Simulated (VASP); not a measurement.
# Input and output of a VASP PBE single-point calculation on CdTe (strained zincblende)

INCAR

```
GGA = PE
IBRION = -1
NSW = 0
ENCUT = 520
ISIF = 2
ISMEAR = -1
EDIFF = 1E-7
LCHARG = .FALSE.
NBANDS = 16
PREC = Accurate
LASPH = .TRUE.
LWAVE = .FALSE.
SIGMA = 0.02
NELM = 120
LREAL = .FALSE.
```

KPOINTS

```
KPOINTS created by Atomic Simulation Environment
0
Gamma
6 6 6
0 0 0
```

KPOINTS_OPT

```
special points
7
Reciprocal
0.0000000000 0.0000000000 0.0000000000 1
-0.5000000000 -0.5000000000 0.0000000000 1
-0.3750000000 -0.3750000000 0.2500000000 1
-0.3750000000 0.0000000000 0.3750000000 1
0.0000000000 0.0000000000 0.5000000000 1
-0.5000000000 -0.2500000000 0.2500000000 1
-0.0312500000 0.0052080000 0.0208330000 1
```

POSCAR

```
Cd Te
 1.0000000000000000
    -0.1567312606000000    3.2544220602000000    3.2544220602000000
     3.2544220602000000   -0.1567312606000000    3.2544220602000000
     3.2544220602000000    3.2544220602000000   -0.1567312606000000
 Cd  Te
   1   1
Cartesian
 -0.0284393655129598 -0.0284393655129598 -0.0284393655129598
  1.6164675804629598  1.6164675804629598  1.6164675804629598
```

VASP ran with the recommended PBE PAW datasets (18 valence electrons in the cell).

Command

```
mpirun -np 1 vasp_std
```

OSZICAR

```
N       E                     dE             d eps       ncg     rms          rms(c)
DAV:   1     0.999036222015E+02    0.99904E+02   -0.81636E+03  1032   0.964E+02
DAV:   2    -0.127321863248E+01   -0.10118E+03   -0.95872E+02  1256   0.233E+02
DAV:   3    -0.498788391690E+01   -0.37147E+01   -0.37094E+01  1240   0.466E+01
DAV:   4    -0.502250379871E+01   -0.34620E-01   -0.34619E-01  1568   0.394E+00
DAV:   5    -0.502258747020E+01   -0.83671E-04   -0.83671E-04  1288   0.184E-01    0.474E+00
DAV:   6    -0.479191678854E+01    0.23067E+00   -0.38895E-01  1192   0.690E+00    0.401E+00
DAV:   7    -0.477621950929E+01    0.15697E-01   -0.10348E-01  1240   0.202E+00    0.159E+00
DAV:   8    -0.477717476154E+01   -0.95525E-03   -0.97595E-03  1192   0.109E+00    0.435E-01
DAV:   9    -0.477753886307E+01   -0.36410E-03   -0.10552E-03  1208   0.316E-01    0.883E-02
DAV:  10    -0.477758893032E+01   -0.50067E-04   -0.11180E-04  1328   0.105E-01    0.540E-02
DAV:  11    -0.477763330170E+01   -0.44371E-04   -0.81655E-05  1184   0.519E-02    0.347E-02
DAV:  12    -0.477763244367E+01    0.85802E-06   -0.30078E-06  1296   0.123E-02    0.194E-02
DAV:  13    -0.477763240382E+01    0.39852E-07   -0.92850E-07  1248   0.440E-03
   1 F= -.47776324E+01 E0= -.47776324E+01  d E =-.521442E-07
       N       E                     dE             ncg
DAV:   1     0.965792608267E+03   -0.25875E+04      224
DAV:   2     0.232180876168E+03   -0.73361E+03      264
DAV:   3     0.203817605861E+03   -0.28363E+02      288
DAV:   4     0.203574848270E+03   -0.24276E+00      344
DAV:   5     0.203574199698E+03   -0.64857E-03      304
DAV:   6     0.203574184669E+03   -0.15029E-04      352
DAV:   7     0.203574184616E+03   -0.53389E-07      280
```

From OUTCAR

```
k-points           NKPTS =     32   k-points in BZ     NKDIM =     32   number of bands    NBANDS=     16

   NELECT =      18.0000    total number of electrons

   dimension x,y,z NGX =    36 NGY =   36 NGZ =   36
   dimension x,y,z NGXF=    72 NGYF=   72 NGZF=   72

  energy-cutoff  :      520.00
  volume of cell :       73.91
      direct lattice vectors                 reciprocal lattice vectors
    -0.156731261  3.254422060  3.254422060    -0.142961343  0.150194638  0.150194638
     3.254422060 -0.156731261  3.254422060     0.150194638 -0.142961343  0.150194638
     3.254422060  3.254422060 -0.156731261     0.150194638  0.150194638 -0.142961343

 k-points in reciprocal lattice and weights: KPOINTS created by Atomic Simulation Env
   0.00000000  0.00000000  0.00000000       0.005
   0.16666667  0.00000000  0.00000000       0.028
   0.33333333 -0.00000000 -0.00000000       0.028
   0.50000000 -0.00000000 -0.00000000       0.014
   0.16666667  0.16666667  0.00000000       0.028
   0.33333333  0.16666667  0.00000000       0.056
   0.50000000  0.16666667 -0.00000000       0.056
  -0.33333333  0.16666667  0.00000000       0.056
   ...

 E-fermi :   1.9621

 k-point     1 :       0.0000    0.0000    0.0000
  band No.  band energies     occupation
      1      -9.0888      2.00000
      2      -6.4008      2.00000
      3      -6.4008      2.00000
      4      -6.3989      2.00000
      5      -6.2003      2.00000
      6      -6.2003      2.00000
      7       1.5463      2.00000
      8       1.5463      2.00000
      9       1.7342      1.99998
     10       2.1899      0.00002
     11       6.1102      0.00000
     12       6.1102      0.00000
     13       6.7576      0.00000
     14       9.0279      0.00000
     15      10.8548      0.00000
     16      10.8548      0.00000

 k-point     2 :       0.1667    0.0000    0.0000
  band No.  band energies     occupation
      1      -9.0095      2.00000
      2      -6.3876      2.00000
      3      -6.3863      2.00000
      4      -6.3278      2.00000
      5      -6.2022      2.00000
      6      -6.1993      2.00000
      7      -0.0742      2.00000
      8       1.3726      2.00000
      9       1.6046      2.00000
     10       3.2944      0.00000
     11       6.2549      0.00000
     12       6.4443      0.00000
     13       6.9418      0.00000
     14       9.9143      0.00000
     15       9.9561      0.00000
     16      10.3651      0.00000

 k-point     3 :       0.3333   -0.0000   -0.0000
  band No.  band energies     occupation
      1      -8.8508      2.00000
      2      -6.3657      2.00000
      3      -6.3602      2.00000
      4      -6.2026      2.00000
      5      -6.1950      2.00000
      6      -6.1077      2.00000
      7      -1.6791      2.00000
      8       1.0752      2.00000
      9       1.2963      2.00000
     10       3.5581      0.00000
     11       6.8552      0.00000
     12       6.9738      0.00000
     13       7.6531      0.00000
     14       9.7928      0.00000
     15      10.0652      0.00000
     16      10.8560      0.00000

 k-point     4 :       0.5000   -0.0000   -0.0000
  band No.  band energies     occupation
      1      -8.7726      2.00000
      2      -6.3570      2.00000
      3      -6.3492      2.00000
      4      -6.2003      2.00000
      5      -6.1887      2.00000
      6      -5.9351      2.00000
      7      -2.3730      2.00000
      8       0.9441      2.00000
      9       1.1608      2.00000
     10       3.4988      0.00000
     11       6.8964      0.00000
     12       7.0046      0.00000
     13       8.5639      0.00000
     14       9.9900      0.00000
     15      11.1610      0.00000
     16      11.6024      0.00000

 k-point     5 :       0.1667    0.1667    0.0000
  band No.  band energies     occupation
      1      -8.9789      2.00000
      2      -6.3738      2.00000
      3      -6.3697      2.00000
      4      -6.3233      2.00000
      5      -6.2055      2.00000
      6      -6.1942      2.00000
      7      -0.0622      2.00000
      8       1.0072      2.00000
      9       1.2714      2.00000
     10       3.8108      0.00000
     11       5.4783      0.00000
     12       7.0071      0.00000
     13       7.2889      0.00000
     14       8.8617      0.00000
     15      10.6628      0.00000
     16      11.0803      0.00000

 k-point     6 :       0.3333    0.1667    0.0000
  band No.  band energies     occupation
      1      -8.8456      2.00000
      2      -6.3509      2.00000
      3      -6.3457      2.00000
      4      -6.2343      2.00000
      5      -6.1894      2.00000
      6      -6.1229      2.00000
      7      -1.3071      2.00000
      8       0.6198      2.00000
      9       0.9502      2.00000
     10       4.3694      0.00000
     11       5.5553      0.00000
     12       7.3625      0.00000
     13       7.7440      0.00000
     14       9.3143      0.00000
     15      11.2502      0.00000
     16      11.3695      0.00000

 k-point     7 :       0.5000    0.1667   -0.0000
  band No.  band energies     occupation
      1      -8.7451      2.00000
      2      -6.3418      2.00000
      3      -6.3318      2.00000
      4      -6.2154      2.00000
      5      -6.1887      2.00000
      6      -5.9076      2.00000
      7      -2.2099      2.00000
      8       0.2083      2.00000
      9       0.8613      2.00000
     10       4.4174      0.00000
     11       6.3364      0.00000
     12       7.6444      0.00000
     13       7.8409      0.00000
     14      10.2557      0.00000
     15      11.2783      0.00000
     16      11.6638      0.00000

 k-point     8 :      -0.3333    0.1667    0.0000
  band No.  band energies     occupation
      1      -8.7751      2.00000
      2      -6.3497      2.00000
      3      -6.3367      2.00000
      4      -6.2058      2.00000
      5      -6.1981      2.00000
      6      -5.9737      2.00000
      7      -1.9744      2.00000
      8       0.0830      2.00000
      9       1.0887      2.00000
     10       4.4565      0.00000
     11       6.6747      0.00000
     12       7.3281      0.00000
     13       7.8741      0.00000
     14      10.2243      0.00000
     15      10.5176      0.00000
     16      11.5928      0.00000

 k-point     9 :      -0.1667    0.1667    0.0000
  band No.  band energies     occupation
      1      -8.9068      2.00000
      2      -6.3731      2.00000
      3      -6.3579      2.00000
      4      -6.2292      2.00000
      5      -6.2036      2.00000
      6      -6.1823      2.00000
      7      -0.9351      2.00000
      8       0.5348      2.00000
      9       1.4453      2.00000
     10       4.1755      0.00000
     11       6.3769      0.00000
     12       6.9853      0.00000
     13       7.1231      0.00000
     14       9.5718      0.00000
     15      10.3980      0.00000
     16      11.1352      0.00000

 k-point    10 :       0.3333    0.3333   -0.0000
  band No.  band energies     occupation
      1      -8.7638      2.00000
      2      -6.3155      2.00000
      3      -6.3037      2.00000
      4      -6.2618      2.00000
      5      -6.1813      2.00000
      6      -6.0251      2.00000
      7      -1.5871      2.00000
      8       0.2053      2.00000
      9       0.5432      2.00000
     10       4.2684      0.00000
     11       4.9322      0.00000
     12       8.4550      0.00000
     13       8.8544      0.00000
     14       9.2480      0.00000
     15      11.7530      0.00000
     16      13.1319      0.00000

 k-point    11 :       0.5000    0.3333    0.0000
  band No.  band energies     occupation
      1      -8.6896      2.00000
      2      -6.3058      2.00000
      3      -6.2952      2.00000
      4      -6.2480      2.00000
      5      -6.1809      2.00000
      6      -5.8430      2.00000
      7      -2.1164      2.00000
      8      -0.3088      2.00000
      9       0.4279      2.00000
     10       4.7154      0.00000
     11       5.0305      0.00000
     12       8.3163      0.00000
     13       9.2736      0.00000
     14      10.3231      0.00000
     15      11.8433      0.00000
     16      13.0064      0.00000

 k-point    12 :      -0.3333    0.3333    0.0000
  band No.  band energies     occupation
      1      -8.6958      2.00000
      2      -6.3231      2.00000
      3      -6.3077      2.00000
      4      -6.2230      2.00000
      5      -6.1926      2.00000
      6      -5.8161      2.00000
      7      -2.1374      2.00000
      8      -0.6458      2.00000
      9       0.6720      2.00000
     10       4.8924      0.00000
     11       6.3256      0.00000
     12       8.2151      0.00000
     13       8.5078      0.00000
     14       9.0851      0.00000
     15      10.7558      0.00000
     16      13.4927      0.00000

 ...

  Total       -0.2683808     -0.2683808     -0.2683808      0.3779233      0.3779233      0.3779233
  in kB       -5.8175654     -5.8175654     -5.8175654      8.1920688      8.1920688      8.1920688
  external PRESSURE =      -5.8175654 kB  Pullay stress =       0.0000000 kB

 POSITION                                       TOTAL-FORCE (eV/Angst)
 -----------------------------------------------------------------------------------
      6.32367      6.32367      6.32367        -0.002989     -0.002989     -0.002989
      1.61647      1.61647      1.61647         0.002989      0.002989      0.002989
 -----------------------------------------------------------------------------------
    total drift:                               -0.000475     -0.000475     -0.000475

  FREE ENERGIE OF THE ION-ELECTRON SYSTEM (eV)
  ---------------------------------------------------
  free  energy   TOTEN  =        -4.7776324038 eV

  energy  without entropy=       -4.7776323517  energy(sigma->0) =       -4.77763238
```

```yaml
gap_between_bands_v_and_c: 0.42 eV
least_direct_gap: 0.46 eV
pressure: -0.6 GPa
```

Band v is the last that the valence electrons fill when counted band by band, and c is the next.

The run took about 45 s on one core of a shared host (Intel Xeon Platinum 8488C) and held 0.23 GiB at most.
